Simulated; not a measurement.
Level of theory: DFT PBE, scalar-relativistic, plane waves, PAW, and for the lanthanide a 4f-in-core norm-conserving potential. Settings: cutoff 770 eV, Γ-centred meshes spaced at most about 0.3 Å⁻¹, and about 0.25 Å⁻¹ or finer for metals (2π included), Gaussian smearing. No spin polarisation.

All energies are static (0 K, no zero-point motion).

Question: Order these relaxed structures of Er₄Br by energy, lowest first, with the energy over the lowest of them.
A.

```cif
data_structure
_symmetry_space_group_name_H-M 'Cmmm'
_symmetry_Int_Tables_number 65
_cell_length_a 7.9672
_cell_length_b 10.5834
_cell_length_c 3.5437
_cell_angle_alpha 90.000
_cell_angle_beta 90.000
_cell_angle_gamma 90.000
_cell_volume 298.81
loop_
_atom_site_label
_atom_site_type_symbol
_atom_site_symmetry_multiplicity
_atom_site_Wyckoff_symbol
_atom_site_fract_x
_atom_site_fract_y
_atom_site_fract_z
_atom_site_occupancy
Er1 Er 4 j 0.50000 0.73037 0.50000 1
Er2 Er 4 g 0.20474 0.00000 0.00000 1
Br1 Br 2 c 0.50000 0.00000 0.50000 1
```

B.

```cif
data_structure
_symmetry_space_group_name_H-M 'I4/mmm'
_symmetry_Int_Tables_number 139
_cell_length_a 5.6126
_cell_length_b 5.6126
_cell_length_c 9.3707
_cell_angle_alpha 90.000
_cell_angle_beta 90.000
_cell_angle_gamma 90.000
_cell_volume 295.19
loop_
_atom_site_label
_atom_site_type_symbol
_atom_site_symmetry_multiplicity
_atom_site_Wyckoff_symbol
_atom_site_fract_x
_atom_site_fract_y
_atom_site_fract_z
_atom_site_occupancy
Er1 Er 4 c 0.00000 0.50000 0.00000 1
Er2 Er 4 e 0.00000 0.00000 0.20475 1
Br1 Br 2 b 0.50000 0.50000 0.00000 1
```

C.

```cif
data_structure
_symmetry_space_group_name_H-M 'I4/m'
_symmetry_Int_Tables_number 87
_cell_length_a 7.3786
_cell_length_b 7.3786
_cell_length_c 5.6111
_cell_angle_alpha 90.000
_cell_angle_beta 90.000
_cell_angle_gamma 90.000
_cell_volume 305.49
loop_
_atom_site_label
_atom_site_type_symbol
_atom_site_symmetry_multiplicity
_atom_site_Wyckoff_symbol
_atom_site_fract_x
_atom_site_fract_y
_atom_site_fract_z
_atom_site_occupancy
Er1 Er 8 h 0.16176 0.36165 0.00000 1
Br1 Br 2 a 0.00000 0.00000 0.00000 1
```

Answer: A (0 meV/atom), B (68 meV/atom), C (162 meV/atom). Forms: A Cmmm; B I4/mmm; C I4/m. Counting Er atoms around Br (those within 1.25 times the shortest such distance or 1.15 times the sum of covalent radii, 1.27 where that leaves under three): A has Br 6; B has Br 6; C has Br 4. All come from invented guesses.

Cells relaxed within their symmetry can be saddle points. Some candidate types were left out of the draw beforehand, so a known form may be missing.

The lanthanide is trivalent by construction, without f bands, f moments or other valences.
